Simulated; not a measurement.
Theory: DFT PBE, scalar-relativistic, plane waves, PAW. Settings: cutoff 420 eV, Γ-centred meshes spaced at most about 0.3 Å⁻¹ (2π included), Gaussian smearing. No spin polarisation.

All energies are static (0 K, no zero-point motion).

Two relaxed structures of Be₃CdS₄:

A.

```
Be Cd S
1.0
     7.26170    0.00000    0.00000
     0.00000    6.24968    0.00000
     0.00000    0.00000    5.94462
Be Cd S
6 2 8
Direct
  0.50000 0.81517 0.99951
  0.74951 0.33926 0.99921
  0.25049 0.33926 0.99921
  0.00000 0.18483 0.49951
  0.24951 0.66074 0.49921
  0.75049 0.66074 0.49921
  0.50000 0.16168 0.50437
  0.00000 0.83832 0.00437
  0.50000 0.78358 0.35755
  0.77848 0.35284 0.35673
  0.22152 0.35284 0.35673
  0.50000 0.15400 0.92669
  0.00000 0.21643 0.85755
  0.27847 0.64716 0.85673
  0.72152 0.64716 0.85673
  0.00000 0.84600 0.42669
```

B.

```
Be Cd S
1.0
     5.15147    0.00000    0.00000
     0.00000    5.15147    0.00000
     0.00000    0.00000    5.15147
Be Cd S
3 1 4
Direct
  0.00000 0.50000 0.50000
  0.50000 0.00000 0.50000
  0.50000 0.50000 0.00000
  0.00000 0.00000 0.00000
  0.72556 0.72556 0.27444
  0.27444 0.27444 0.27444
  0.72556 0.27444 0.72556
  0.27444 0.72556 0.72556
```

Problem. Which would you expect to be lower, and how large is the difference?

Solution. A is lower, by 58 meV/atom. A has Be and Cd ordered on wurtzite sites, space group Pmn2_1 (No. 31), 16.9 Å³/atom and a gap of 3.22 eV on its mesh; B has Be and Cd ordered on zinc blende sites, space group P-43m (No. 215), 17.1 Å³/atom and a gap of 3.25 eV. In A, around Be on a site of symmetry m lie 4 S at 2.10–2.16 Å; Cd has 4 S at 2.51–2.52 Å; around S on a site of symmetry m lie 3 Be at 2.14–2.15 Å and 1 Cd at 2.52 Å; 3 more sites not described. In B, Be has 4 S at 2.17 Å; Cd has 4 S at 2.45 Å; around S lie 3 Be at 2.17 Å and 1 Cd at 2.45 Å. Both come from invented guesses.

Kohn–Sham gaps at this level usually fall short of measured ones. Cells relaxed within their symmetry can be saddle points.
